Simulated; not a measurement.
Method: DFT PBE, scalar-relativistic, plane waves, PAW. Settings: cutoff 420 eV, Γ-centred meshes spaced at most about 0.3 Å⁻¹, and about 0.25 Å⁻¹ or finer for metals (2π included), Gaussian smearing. No spin polarisation.

All energies are static (0 K, no zero-point motion).

**Question.** Order these relaxed structures of Sc₂As₃Se₃ by energy, lowest first, with the energy over the lowest of them.
A.

```xyz
8
Lattice="1.8576 1.0725 16.5539 -1.8576 1.0725 16.5539 0.0000 -2.1450 16.5539" Properties=species:S:1:pos:R:3 pbc="T T T"
Sc    0.0000    0.0000   31.2943
Sc    0.0000    0.0000   18.3675
As    0.0000    0.0000    6.6421
As    0.0000    0.0000   24.8309
As    0.0000    0.0000   43.0197
Se    0.0000    0.0000    0.0000
Se    0.0000    0.0000   36.3690
Se    0.0000    0.0000   13.2928
```

B.

```xyz
8
Lattice="3.6470 0.0000 0.0000 0.0000 3.7551 0.0000 0.0000 0.0000 15.5200" Properties=species:S:1:pos:R:3 pbc="T T T"
Sc    0.0000    0.0000    5.4679
Sc    0.0000    0.0000   10.0520
As    0.0000    1.8776    0.0000
As    1.8235    0.0000    7.7600
As    1.8235    0.0000    0.0000
Se    1.8235    1.8776    4.4999
Se    1.8235    1.8776   11.0201
Se    0.0000    1.8776    7.7600
```

**Answer.** A (0 meV/atom), B (98 meV/atom). Forms: A R-3m; B Pmmm. Counting As or Se atoms around Sc (for each partner element, those within 1.25 times its shortest distance or 1.15 times the sum of covalent radii, where it is the nearest in units of that sum or under 1.3): A has Sc 6; B has Sc 8. B holds As–As nets (shortest 2.62 Å); in A the shortest As–As distance is 2.70 Å, near bonding range too. Both come from invented guesses.

No dispersion correction is applied, so the spacing and binding between layers, chains or molecules are poorly described (R-3m, Pmmm), and this can change margins and order among such cells. In R-3m, Pmmm an odd number of electrons in the primitive cell allows no gap without spin; a larger cell or a magnetic state could open one. A magnetic state wasn't ruled out in cells without spin, among them R-3m, Pmmm. Cells relaxed within their symmetry can be saddle points. Some candidate types were left out of the draw beforehand, so a known form may be missing.
